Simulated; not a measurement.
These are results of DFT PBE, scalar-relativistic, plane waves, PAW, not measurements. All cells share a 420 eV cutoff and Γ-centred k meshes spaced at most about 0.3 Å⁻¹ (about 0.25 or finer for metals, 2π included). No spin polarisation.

These are static total energies at zero pressure.

Compare these two cells of Ti2Al3N5, each relaxed at this level.

A.

```xyz
10
Lattice="1.4562 0.8407 12.1707 -1.4562 0.8407 12.1707 0.0000 -1.6814 12.1707" Properties=species:S:1:pos:R:3 pbc="T T T"
Ti    0.0000    0.0000    3.6298
Ti    0.0000    0.0000   32.8822
Al    0.0000    0.0000   25.5192
Al    0.0000    0.0000   10.9928
Al    0.0000    0.0000   18.2560
N     0.0000    0.0000   14.4845
N     0.0000    0.0000    0.0000
N     0.0000    0.0000   22.0276
N     0.0000    0.0000    7.2270
N     0.0000    0.0000   29.2850
```

B.

```xyz
10
Lattice="-1.4620 1.4620 10.4707 1.4620 -1.4620 10.4707 1.4620 1.4620 -10.4707" Properties=species:S:1:pos:R:3 pbc="T T T"
Ti    0.0000    0.0000   16.7201
Ti    0.0000    0.0000    4.2214
Al    0.0000    0.0000    8.4531
Al    0.0000    0.0000    0.0000
Al    0.0000    0.0000   12.4884
N     0.0000    0.0000   18.9288
N     0.0000    0.0000   10.4707
N     0.0000    0.0000    2.0127
N     0.0000    0.0000   14.5429
N     0.0000    0.0000    6.3986
```

Question: Which is lower in energy, and by how much?

Answer: B is lower, by 53 meV/atom. A has Ti and Al ordered on rock salt sites, space group R-3m (No. 166), 8.9 Å³/atom and no gap on its mesh; B has Ti and Al ordered on rock salt sites, space group I4/mmm (No. 139), 9.0 Å³/atom and no gap. In A, Ti has 6 N at 2.13–2.14 Å, 6 Ti at 2.91 Å and 6 Al at 2.97–2.98 Å; around Al on a site of symmetry 3m lie 6 N at 2.03–2.05 Å, 9 Al at 2.89–2.91 Å and 3 Ti at 2.97 Å; N on a site of symmetry 3m has 3 Al at 2.03 Å and 3 Ti at 2.14 Å; 3 more sites not described. In B, Ti is surrounded by 6 N at 2.07–2.21 Å, 8 Ti at 2.90–2.92 Å and 4 Al at 3.02 Å; around Al on a site of symmetry 4mm lie 6 N at 2.02–2.07 Å, 8 Al at 2.89–2.92 Å and 4 Ti at 3.02 Å; around N on a site of symmetry 4mm lie 5 Al at 2.01–2.07 Å and 1 Ti at 2.21 Å; 3 more sites not described. Both come from invented guesses.

Cells relaxed within their symmetry can be saddle points.
